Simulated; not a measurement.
## Relaxing an invented TaGe₃W₂ structure

Theory: DFT PBE, scalar-relativistic, plane waves, PAW. Cutoff 420 eV, Gaussian smearing, Γ-centred meshes. Cell and atoms relax first on a coarse mesh, the cell is then made exact in the group found at 0.06 to 0.08 Å, and last on a converged mesh; the steps can't lower the symmetry of their start. No spin polarisation.

The guess for TaGe₃W₂ was proposed by analogy with related compounds (Cmmm, No. 65). Its size is a guess.

```yaml
crystal:
  lattice:
    - [2.61500, -4.52500, 0.00000]
    - [2.61500, 4.52500, 0.00000]
    - [0.00000, 0.00000, 4.39000]
  atoms:
    - { symbol: Ta, position: [0.50000, 0.50000, 0.00000] }
    - { symbol: Ge, position: [0.00000, 0.00000, 0.00000] }
    - { symbol: Ge, position: [0.66667, 0.33333, 0.50000] }
    - { symbol: Ge, position: [0.33333, 0.66667, 0.50000] }
    - { symbol: W, position: [0.00000, 0.50000, 0.00000] }
    - { symbol: W, position: [0.50000, 0.00000, 0.00000] }
```

Energies over the elements count from the elements' standard structures at the same level, with no fitted energy shifts.

Question: What does it relax into?

Answer: The symmetry stays Cmmm (No. 65). The volume per atom grows by 9.4 %, from 17.3 to 19.0 Å³. The shortest distance goes from 2.61 Å (Ge–W and Ta–W) to 2.68 Å (Ge–W). Conventional cell: a = 5.469 Å, b = 9.531 Å, c = 4.362 Å. Around Ta lie 6 Ge at 2.73 Å and 4 W at 2.75 Å; Ge on a site of symmetry mmm has 2 Ta at 2.73 Å and 4 W at 2.75 Å; around Ge on a site of symmetry m2m lie 4 W at 2.68 Å, 2 Ta at 2.73 Å and 3 Ge at 3.11–3.29 Å; around W lie 6 Ge at 2.68–2.75 Å, 2 W at 2.73 Å and 2 Ta at 2.75 Å.

```
Ta Ge W
1.0
     2.73454   -4.76574    0.00000
     2.73454    4.76574    0.00000
     0.00000    0.00000    4.36239
Ta Ge W
1 3 2
Direct
  0.50000 0.50000 0.00000
  0.00000 0.00000 0.00000
  0.67256 0.32744 0.50000
  0.32744 0.67256 0.50000
  0.00000 0.50000 0.00000
  0.50000 0.00000 0.00000
```

Question: How does it come out in energy, and is it a metal?

Answer: The formation energy is +0.15 eV/atom and the gap on the 8×8×8 mesh of the 6-atom cell is 0 eV (a metal).

The separate elements lie lower, so it is unstable against them.

The last run used Gaussian smearing of 0.10 eV. These runs have no spin–orbit coupling, which can matter for Ta and W. Symmetry constrained the relaxation, so the result can be a saddle point. Another cell of the same search, in P6_3/mcm, lies 31 meV/atom lower, so this cell isn't the stable form at this level.

Time and hardware: 3 of the runs behind this (PBE cell relaxation; inputs of 6 to 12 atoms) took 21 to 78 s of wall time each, on one thread of Intel Xeon 6975P-C (Granite Rapids). Launch command: `dft run input.yaml --threads 1 --pin off --max-ram 2560MiB --backend cpu --events-out ev --progress --plain --runs-dir out`. The hosts were shared, so the times are rough. The program was a development build.
